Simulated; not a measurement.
A run of the program is set up as follows.

input.yaml

```yaml
crystal:
  lattice:
    - [0.0, 3.10300365, 3.10300365]
    - [3.10300365, 0.0, 3.10300365]
    - [3.10300365, 3.10300365, 0.0]
  atoms:
    - { symbol: Ti, position: [0.0, 0.0, 0.0], spin: -0.05 }
    - { symbol: Se, position: [0.25, 0.25, 0.25] }
kpoints:
  mp_grid: { grid: [5, 5, 5] }
scf:
  occupations: { method: gaussian, width: 0.05 }
hamiltonian:
  xc: pbesol
  pseudopotentials: { kind: all_electron, lapw: { basis_error: 0.001 } }
  hubbard:
    sites: [{ species: Ti, l: d, u_eff: 2 }]
    double_counting: fll
    projectors: ortho-atomic
magnetization:
  spin_polarized: true
output:
  forces: true
  stress: true
  eigenvalues: true
  hubbard: {}
```

Potentials or basis: all-electron LAPW, scalar-relativistic.

Command:

```bash
$ dft run input.yaml --threads 1 --pin off --max-ram 3072MiB --backend cpu --events-out ev --progress --plain --runs-dir out
```

Problem. Predict the absolute moment.

Solution. 2.14 μB per cell.

Problem. Estimate the band gap on the k mesh.

Solution. 0.81 eV, indirect (least direct gap 0.86 eV).

Problem. Predict the site moments.

Solution. Ti -1.74; Se +0.05 μB.

Problem. Estimate the pressure.

Solution. -3.8 GPa.

Caveat: an odd mesh through Γ misses points on the zone boundary, where band edges often lie. The state reached can hang on the start; a lower one may exist.

Timing: the PBEsol+U single point behind this (2 atoms in its input) took 25 s of wall time on one thread of Arm Neoverse V1, with a peak memory of 0.31 GiB. The host was shared, so the time is rough. The program was a development build.
